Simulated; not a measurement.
Relaxing osmium (omega (AlB2-type))

Computed with DFT, PBE, plane waves (420 eV) with PAW, scalar-relativistic.

k-point mesh 9×9×12, Fermi-Dirac smearing 0.1 eV, no spin polarisation. Cell and atoms relax.

Starting structure:

```yaml
crystal:
  lattice:
    - [4.29204, 0.00000, 0.00000]
    - [-2.14602, 3.71702, 0.00000]
    - [0.00000, 0.00000, 2.63102]
  atoms:
    - { symbol: Os, position: [0.00000, 0.00000, 0.00000] }
    - { symbol: Os, position: [0.33333, 0.66667, 0.50000] }
    - { symbol: Os, position: [0.66667, 0.33333, 0.50000] }
```

The pressure at the start is 19.4 GPa. By how much does the volume change?

From 13.99 to 14.69 Å³ per atom, 5.0 %. The final cell has a = 4.324 Å, c = 2.721 Å (c/a = 0.629).

How much energy does the relaxation gain?

50.4 meV per atom.

The PBE relaxation behind this (3 atoms in its input) took 48 s of wall time on one thread of Intel Xeon Platinum 8259CL (Skylake/Cascade Lake). The host was shared, and the program was a development build.
